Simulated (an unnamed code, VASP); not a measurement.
**One calculation of BeTe, two programs**

```
Be Te
1.0
     3.95410    0.00000    0.00000
     0.00000    5.59194    0.00000
     0.00000    0.00000    3.91440
Be Te
2 2
Direct
  0.00000 0.99932 0.00000
  0.50000 0.49932 0.50000
  0.00000 0.25068 0.50000
  0.50000 0.75068 0.00000
```

The cell comes from a database or a generator and needn't be the stable form of this composition.

Alike in both runs: functional LDA; k mesh 8 × 6 × 8; occupations gaussian, width 0.02 eV; no spin polarisation.

The unnamed code relaxed the structure, and its values are those at the end. VASP's run is a single point on that final structure, the one shown.

|  | VASP | unnamed code |
| --- | --- | --- |
| version | VASP 6.6.1 | unnamed code |
| potentials or method | VASP PAW LDA potentials, release 64 (Be, Te) | scalar-relativistic, plane waves, PAW |
| plane-wave cutoff (eV) | 520 | 420 |
| valence electrons in the cell | 16 | 36 |

|  | VASP | unnamed code | unnamed code less VASP |
| --- | --- | --- | --- |
| gap on the k mesh at the Fermi level (eV) | 1.73 | 1.75 | +0.020 |
| least direct gap on the mesh (eV) | 1.76 | 1.78 | +0.020 |
| pressure (GPa) | -0.4 | -0.6 | -0.26 |

The two sets of potentials don't hold the same shells in valence.

Caveats: spin-orbit coupling is left out, which moves the levels of the heavy elements. A k mesh can miss the band edges. LDA gaps usually lie below the measured ones, often by a third to a half.

Run times:

|  | unnamed code | VASP |
| --- | --- | --- |
| wall time | 18 s | not given |
| run on | 4 threads | 1 core |
| processor | Intel Xeon at 2.7 GHz | Intel Xeon Platinum 8488C (Sapphire Rapids) |
| launch command | `dft run input.yaml --threads 4 --pin off --max-ram 8192MiB --backend cpu --events-out ev --progress --plain --runs-dir out` | `mpirun -np 1 vasp_std > vasp.out` |

Each time is that of a single run on a host shared with other jobs, which can slow it. The unnamed code's time covers its whole relaxation, of 4 steps. The unnamed code was a development build. These times show the scale of the cost.
